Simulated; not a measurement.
**Energy, volume and coordination in Al₃As**

Theory: DFT PBE, scalar-relativistic, plane waves, PAW. All cells share a 420 eV cutoff and Γ-centred k meshes spaced at most about 0.3 Å⁻¹ (about 0.25 or finer for metals, 2π included). No spin polarisation.

All energies are static (0 K, no zero-point motion). Rows are sorted by volume; energies count from the lowest form computed. Coordination counts Al atoms around As (those within 1.25 times the shortest such distance or 1.15 times the sum of covalent radii; a plus sign parts nearer from farther groups; the shortest distance is added where it is long for a bond). The table shows 6 of 10 forms computed.

```tsv
row	form	source	atoms	coordination	V (Å³/atom)	gap on mesh (eV)	ΔE (meV/atom)
1	TiAl3 (D0_22) type, I4/mmm	invented	4	As 12 from 2.9 Å	17.4	0	?
2	Cu3Au (L1_2) type, Pm-3m	invented	4	As 12 from 2.9 Å	17.6	0	55
3	A15 type, Pm-3n	invented	8	As 12 from 2.9 Å	17.8	0	125
4	Na3As type, P6_3/mmc	invented	8	As 5+6	19.0	0	212
5	R-3c	invented	8	As 6	19.0	0	0
6	Li3N type, P6/mmm	invented	4	As 2+6	24.8	0	553
```

The cell of row 1:

```
Al As
1.0
    -2.02512    2.02512    4.25359
     2.02512   -2.02512    4.25359
     2.02512    2.02512   -4.25359
Al As
3 1
Direct
  0.50000 0.50000 0.00000
  0.25000 0.75000 0.50000
  0.75000 0.25000 0.50000
  0.00000 0.00000 0.00000
```

Task: How far above the lowest form does the open row lie?

Result: 51 meV/atom, which puts it above row 5 and level, within the accuracy, with row 2. Counting Al atoms around As, row 1 has As 12 from 2.9 Å and the lowest form (row 5) has As 6.

An observed structure of this formula, if there is one, may be missing.

For metals, differences of a few meV/atom aren't resolved. Cells relaxed within their symmetry can be saddle points. Some structure types and database cells were kept out of the candidates from the start, so a known form may be missing.
